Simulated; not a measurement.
Level of theory: DFT PBE, scalar-relativistic, plane waves, PAW, and for the lanthanide a 4f-in-core norm-conserving potential. Settings: cutoff 690 eV, Γ-centred meshes spaced at most about 0.3 Å⁻¹, and about 0.25 Å⁻¹ or finer for metals (2π included), Gaussian smearing. No spin polarisation.

Each guess is relaxed in cell and atoms at zero pressure, on a coarse mesh first where it starts far from rest and then on a converged one. The steps can't lower the symmetry of the start, but it can rise. Energies are static (0 K, no zero-point motion).

Two unrelaxed guesses for HoO3:

A.

```cif
data_structure
_symmetry_space_group_name_H-M 'Cmmm'
_symmetry_Int_Tables_number 65
_cell_length_a 3.0135
_cell_length_b 4.1180
_cell_length_c 8.3431
_cell_angle_alpha 90.000
_cell_angle_beta 90.000
_cell_angle_gamma 90.000
_cell_volume 103.53
loop_
_atom_site_label
_atom_site_type_symbol
_atom_site_symmetry_multiplicity
_atom_site_Wyckoff_symbol
_atom_site_fract_x
_atom_site_fract_y
_atom_site_fract_z
_atom_site_occupancy
Ho1 Ho 2 a 0.00000 0.00000 0.00000 1
O1 O 4 l 0.50000 0.00000 0.74271 1
O2 O 2 d 0.00000 0.00000 0.50000 1
```

B.

```cif
data_structure
_symmetry_space_group_name_H-M 'P4/mmm'
_symmetry_Int_Tables_number 123
_cell_length_a 3.7452
_cell_length_b 3.7452
_cell_length_c 4.0175
_cell_angle_alpha 90.000
_cell_angle_beta 90.000
_cell_angle_gamma 90.000
_cell_volume 56.35
loop_
_atom_site_label
_atom_site_type_symbol
_atom_site_symmetry_multiplicity
_atom_site_Wyckoff_symbol
_atom_site_fract_x
_atom_site_fract_y
_atom_site_fract_z
_atom_site_occupancy
Ho1 Ho 1 b 0.00000 0.00000 0.50000 1
O1 O 1 c 0.50000 0.50000 0.00000 1
O2 O 1 a 0.00000 0.00000 0.00000 1
O3 O 1 d 0.50000 0.50000 0.50000 1
```

Question: Which guess leads to the lower structure, and by how much?

Answer: A ends lower, by 251 meV/atom. A: Cmmm at 12.9 Å³/atom → P4/mmm at 12.6 Å³/atom; B: P4/mmm at 14.1 Å³/atom → P4/mmm at 12.0 Å³/atom. Counting O atoms around Ho (those within 1.25 times the shortest such distance or 1.15 times the sum of covalent radii, 1.27 where that leaves under three; a plus sign parts nearer from farther groups), the end of A has Ho 2+8 and the end of B has Ho 6. The end of A holds O–O pairs (shortest 1.48 Å, as in peroxide); in the end of B the shortest O–O distance is 2.18 Å. End of A. Conventional cell: a = 3.413 Å, c = 4.335 Å. Ho is surrounded by 2 O at 2.17 Å and 8 O at 2.52 Å; around O on a site of symmetry 4mm lie 1 O at 1.48 Å and 4 Ho at 2.52 Å; O on a site of symmetry 4/mmm has 2 Ho at 2.17 Å. End of B. Conventional cell: a = 3.322 Å, c = 4.358 Å. Ho has 2 O at 2.18 Å and 4 O at 2.35 Å; O on its first site has 2 O at 2.18 Å and 4 O at 2.35 Å (long against the sum of covalent radii); around O on its second site lie 2 Ho at 2.18 Å and 4 O at 2.35 Å; 1 more site not described.

Ends held by symmetry can be saddle points. Neither end is the lowest form computed: that has space group P-6m2 (No. 187) and lies 43 meV/atom below the better end. In P4/mmm at 12.6 Å³/atom, P4/mmm at 12.0 Å³/atom an odd number of valence electrons (the lanthanide is held trivalent, its 4f shell in the core) allows no gap without spin; another valence of the lanthanide, a larger cell or a magnetic state could open one. A magnetic state wasn't ruled out in cells without spin, among them P4/mmm at 12.6 Å³/atom, P4/mmm at 12.0 Å³/atom. Some structure types and database cells were kept out of the candidates from the start, so a known form may be missing.

The lanthanide is trivalent by construction, without f bands, f moments or other valences.
